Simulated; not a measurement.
All numbers below come from DFT PBE, scalar-relativistic, plane waves, PAW. Settings: cutoff 420 eV, Γ-centred meshes spaced at most about 0.3 Å⁻¹, and about 0.25 Å⁻¹ or finer for metals (2π included), Gaussian smearing. Spin is collinear in cells that carry moments; the others ran without spin or lost their moments.

Each guess is relaxed in cell and atoms at zero pressure, on a coarse mesh first where it starts far from rest and then on a converged one. The steps can't lower the symmetry of the start, but it can rise. Energies are static (0 K, no zero-point motion).

Two unrelaxed guesses for Te₃WCl₂:

A.

```
Te W Cl
1.0
     5.10010    0.00000    0.00000
     0.00000    5.10010    0.00000
     0.00000    0.00000    7.64064
Te W Cl
3 1 2
Cartesian
  2.5501 0.0000 3.8203
  0.0000 2.5501 3.8203
  2.5501 2.5501 3.8203
  0.0000 0.0000 3.8203
  0.0000 0.0000 5.6177
  0.0000 0.0000 2.0229
```

B.

```
Te W Cl
1.0
     4.08870    0.00000    0.00000
    -2.04435    3.54092    0.00000
     0.00000    0.00000    9.98019
Te W Cl
3 1 2
Direct
  0.33333 0.66667 0.17262
  0.66667 0.33333 0.82738
  0.00000 0.00000 0.50000
  0.00000 0.00000 0.00000
  0.33333 0.66667 0.66580
  0.66667 0.33333 0.33420
```

Question: Do they relax into the same structure? If not, which is lower?

Answer: No. A ends lower, by 244 meV/atom. A: P4/mmm at 33.1 Å³/atom → P4/mmm at 47.8 Å³/atom; B: P-3m1 at 24.1 Å³/atom → P-3m1 at 32.4 Å³/atom. Counting Cl or Te atoms around W (for each partner element, those within 1.25 times its shortest distance or 1.15 times the sum of covalent radii, where it is the nearest in units of that sum or under 1.3), the end of A and the end of B both have W 6. The end of A holds Te–Te nets (shortest 2.89 Å); in the end of B the shortest Te–Te distance is 3.79 Å. End of A. Conventional cell: a = 5.783 Å, c = 8.571 Å. Around Te on a site of symmetry mmm lie 2 Te at 2.89 Å and 2 W at 2.89 Å; W has 2 Cl at 2.29 Å and 4 Te at 2.89 Å; Cl has 1 W at 2.29 Å; 1 more site not described. End of B. Conventional cell: a = 4.224 Å, c = 12.570 Å. Te on a site of symmetry 3m is surrounded by 3 W at 2.84 Å; W has 6 Te at 2.84 Å; around Cl lie 3 Te at 2.78 Å; 1 more site not described.

Ends held by symmetry can be saddle points. No dispersion correction is applied, so the spacing and binding between layers, chains or molecules are poorly described (P4/mmm, P-3m1), and this can change margins and order among such cells. These runs have no spin–orbit coupling, which can matter for Te and W. The magnetic state reached may not be the lowest. Some structure types and database cells were kept out of the candidates from the start, so a known form may be missing.
